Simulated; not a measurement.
Molecular dynamics on a 2×2×2 supercell (16 atoms) of GaBi (zincblende), relaxed with r2SCAN. Forces come from PBE in a PAW code: a Nosé-Hoover thermostat at fixed volume, 200 K, steps of 1.5 fs. Spin polarisation is off, nuclei are classical, and the run is far too short for thermal averages. The structure comes from a prototype and may be hypothetical.

```yaml
crystal:
  lattice:
    - [0.0, 6.3578140653, 6.3578140653]
    - [6.3578140653, 0.0, 6.3578140653]
    - [6.3578140653, 6.3578140653, 0.0]
  atoms:
    - { symbol: Ga, position: [0.0, 0.0, 0.0] }
    - { symbol: Bi, position: [0.125, 0.125, 0.125] }
    - { symbol: Ga, position: [0.0, 0.0, 0.5] }
    - { symbol: Bi, position: [0.125, 0.125, 0.625] }
    - { symbol: Ga, position: [0.0, 0.5, 0.0] }
    - { symbol: Bi, position: [0.125, 0.625, 0.125] }
    - { symbol: Ga, position: [0.0, 0.5, 0.5] }
    - { symbol: Bi, position: [0.125, 0.625, 0.625] }
    - { symbol: Ga, position: [0.5, 0.0, 0.0] }
    - { symbol: Bi, position: [0.625, 0.125, 0.125] }
    - { symbol: Ga, position: [0.5, 0.0, 0.5] }
    - { symbol: Bi, position: [0.625, 0.125, 0.625] }
    - { symbol: Ga, position: [0.5, 0.5, 0.0] }
    - { symbol: Bi, position: [0.625, 0.625, 0.125] }
    - { symbol: Ga, position: [0.5, 0.5, 0.5] }
    - { symbol: Bi, position: [0.625, 0.625, 0.625] }
kpoints:
  mp_grid: { grid: [2, 2, 2] }
hamiltonian:
  xc: pbe
scf:
  occupations: { method: fermi_dirac, width: 0.02 }
md:
  ensemble: nvt_nose_hoover
  temperature: 200
  timestep: 1.5
  n_steps: 20
  initial_velocities: maxwell_boltzmann
  seed: 9885
```

Command: `dft run input.yaml --threads 4 --pin off --max-ram 3686MiB --backend cpu --events-out ev --progress --plain --runs-dir out`. Wall time 2.2 min on 4 threads of Arm Neoverse V1 (shared host); peak host memory 2.2 GiB.

```tsv
step	t (fs)	T (K)	free energy F from step 0 (meV/atom)	kinetic energy (meV/atom)	largest force (eV/Å)
0	0	200	0.0	24.2	0.00
1	1.5	200	0.0	24.2	0.03
2	3	199	0.1	24.1	0.07
3	4.5	198	0.3	24.0	0.10
4	6	196	0.4	23.8	0.13
5	7.5	194	0.7	23.5	0.16
6	9	192	1.0	23.2	0.20
7	10.5	189	1.3	22.9	0.23
8	12	186	1.7	22.5	0.26
9	13.5	182	2.2	22.1	0.29
10	15	178	2.6	21.6	0.32
11	16.5	174	3.1	21.1	0.34
12	18	170	3.7	20.6	0.37
13	19.5	165	4.3	20.0	0.40
14	21	160	4.8	19.4	0.42
15	22.5	155	5.4	18.8	0.45
16	24	150	6.1	18.2	0.47
17	25.5	145	6.7	17.6	0.49
18	27	140	7.3	17.0	0.52
19	28.5	135	7.9	16.4	0.54
20	30	130	8.6	15.8	0.55
```

The temperature goes from 200 K to 130 K in 30 fs. The thermostat hasn't had time to restore it. The atoms start on their lattice sites with kinetic energy alone, so much of it first passes into potential energy. By the last step the atoms have moved 0.06 Å in the root mean square, the drift of the whole cell taken out, 0.10 Å at most.

Positions (Å) and forces (eV/Å) at step 20:
```
Ga   0.010   0.020   0.026    -0.203  -0.178   0.108
Bi   1.600   1.561   1.600     0.107   0.330  -0.103
Ga   3.155   3.232   0.004     0.284  -0.242   0.024
Bi   4.768   4.781   1.642     0.129  -0.191  -0.227
Ga   3.130   0.012   3.214     0.367  -0.152  -0.286
Bi   4.777   1.541   4.767    -0.022  -0.005   0.046
Ga   6.343   3.139   3.221     0.146   0.078  -0.275
Bi   7.962   4.772   4.740    -0.381  -0.038   0.282
Ga   0.041   3.186   3.151    -0.189   0.010   0.129
Bi   1.558   4.793   4.796     0.179  -0.200  -0.092
Ga   3.105   6.326   3.114     0.259   0.104   0.480
Bi   4.755   7.963   4.723    -0.198  -0.001  -0.001
Ga   3.204   3.146   6.298     0.032   0.350   0.347
Bi   4.783   4.787   7.981    -0.069   0.071  -0.390
Ga   6.382   6.434   6.325    -0.329  -0.388  -0.035
Bi   7.964   7.927   7.926    -0.112   0.452  -0.009
```
